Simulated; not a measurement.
Level of theory: DFT PBE, scalar-relativistic, plane waves, PAW. Settings: cutoff 420 eV, Γ-centred meshes spaced at most about 0.3 Å⁻¹, and about 0.25 Å⁻¹ or finer for metals (2π included), Gaussian smearing. No spin polarisation in the final relaxations.

Temperature and zero-point effects are left out. All come from trial cells, and lower structures may exist.

Task: Which of these relaxed structures of BeCl2 is the lowest in energy?
A.

```xyz
6
Lattice="3.4527 0.0000 0.0000 -1.7264 2.9901 0.0000 0.0000 0.0000 9.7939" Properties=species:S:1:pos:R:3 pbc="T T T"
Be    0.0000    0.0000    7.9008
Be    0.0000    0.0000    1.8932
Cl    0.0000    1.9934    0.0000
Cl    0.0000    1.9934    4.8970
Cl    1.7264    0.9967    2.6129
Cl    1.7264    0.9967    7.1810
```

B.

```xyz
3
Lattice="3.5379 0.0000 0.0000 0.0000 3.5379 0.0000 0.0000 0.0000 4.1214" Properties=species:S:1:pos:R:3 pbc="T T T"
Be    0.0000    0.0000    0.0000
Cl    0.0000    0.0000    2.0607
Cl    1.7690    1.7690    0.0000
```

Result: B. It has space group P4/mmm (No. 123); the next, A, with space group P-6m2 (No. 187), lies 0.32 eV/atom higher. Counting Cl atoms around Be (those within 1.25 times the shortest such distance or 1.15 times the sum of covalent radii, 1.27 where that leaves under three; a plus sign parts nearer from farther groups), the lowest has Be 2+4 and the next has Be 3.

Weakly bound directions are ill-defined at this level, which has no dispersion term (P-6m2), and this can change margins and order among such cells. Cells relaxed within their symmetry can be saddle points. The part of the Crystallography Open Database at hand lists BeCl2 in space groups No. 72, 142, 154; no cell shown has one of them. Some candidate types were left out of the draw beforehand, so a known form may be missing.

Timing: of two of the runs behind this (PBE cell relaxation; inputs of 3 to 6 atoms), the shorter took 21 s of wall time and the longer 2 min, on one thread of Intel Xeon at 2.5 GHz (Skylake/Cascade Lake). Launch command: `dft run input.yaml --threads 1 --pin off --max-ram 2560MiB --backend cpu --events-out ev --progress --plain --runs-dir out`. The hosts were shared, and the program was a development build.
